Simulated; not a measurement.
This run works on a generated trial structure, not on a known crystal.

Input and command of a plane-wave DFT calculation:

```yaml
crystal:
  lattice:
    - [3.2525524044, -4.7028263995, 0.0]
    - [3.2525524044, 4.7028263995, 0.0]
    - [0.0, 0.0, 2.6828971802]
  atoms:
    - { symbol: W, position: [0.0, 0.0, 0.0] }
    - { symbol: F, position: [0.7577759114, 0.7577759114, 0.5] }
    - { symbol: F, position: [0.2422240886, 0.2422240886, 0.5] }
    - { symbol: F, position: [0.8006830433, 0.1993169567, 0.0] }
    - { symbol: F, position: [0.1993169567, 0.8006830433, 0.0] }
basis:
  ecutwfc: 420
kpoints:
  mp_grid: { grid: [8, 8, 14] }
hamiltonian:
  xc: pbe
scf:
  occupations: { method: gaussian, width: 0.02 }
output:
  forces: true
  stress: true
  eigenvalues: true
relax:
  adjacent_minimum: "off"
  f_tol: 0.01
  max_steps: 80
  cell: { stress_tol: 0.05 }
```

```bash
dft run input.yaml --threads 1 --pin off --max-ram 2560MiB --backend cpu --events-out ev --progress --plain --runs-dir out
```

Processor: Arm Neoverse N1, 1 thread, on a host shared with other jobs.

Estimate time, memory and problem size.

About 69 s, peak memory 0.53 GiB. It solves 26 bands at 168 k points (after reduction by symmetry) with about 1633 plane waves (on the last cell), in 14 SCF iterations over 2 ionic steps.
